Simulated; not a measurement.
The calculation used DFT PBE, scalar-relativistic, plane waves, PAW. All cells share a 420 eV cutoff and Γ-centred k meshes spaced at most about 0.3 Å⁻¹ (about 0.25 or finer for metals, 2π included). No spin polarisation.

All energies are static (0 K, no zero-point motion).

Two forms of GaAs3 were relaxed alike.

A. Space group P3m1 (No. 156), trigonal, a = 3.968 Å, c = 13.455 Å. Ga on its first site has 4 As at 2.47–2.53 Å; around Ga on its second site lie 4 As at 2.44–2.54 Å; As on its first site is surrounded by 4 Ga at 2.44–2.53 Å; As on its second site has 1 Ga at 2.54 Å and 3 As at 2.58 Å; As on its third site has 3 Ga at 2.47 Å and 3 As at 3.15 Å; 3 more sites not described.

B. Space group R-3m (No. 166), trigonal, a = 7.651 Å, c = 10.333 Å. Ga has 3 As at 2.60 Å and 3 As at 3.09 Å; around As lie 2 As at 2.46 Å, 1 Ga at 2.60 Å and 1 Ga at 3.09 Å.

**Question.** Which is lower in energy, and by how much?

**Answer.** A is lower, by 53 meV/atom. A has space group P3m1 (No. 156), 22.9 Å³/atom and a gap of 0.13 eV on its mesh; B has space group R-3m (No. 166), 21.8 Å³/atom and no gap. Counting As atoms around Ga (those within 1.25 times the shortest such distance or 1.15 times the sum of covalent radii; a plus sign parts nearer from farther groups), A has Ga 4 and B has Ga 3+3. A holds As–As nets (shortest 2.58 Å); B holds As–As units of three or more atoms (shortest 2.46 Å). Both come from invented guesses.

Weakly bound directions are ill-defined at this level, which has no dispersion term (P3m1), and this can change margins and order among such cells. Kohn–Sham gaps at this level usually fall short of measured ones. Cells relaxed within their symmetry can be saddle points.
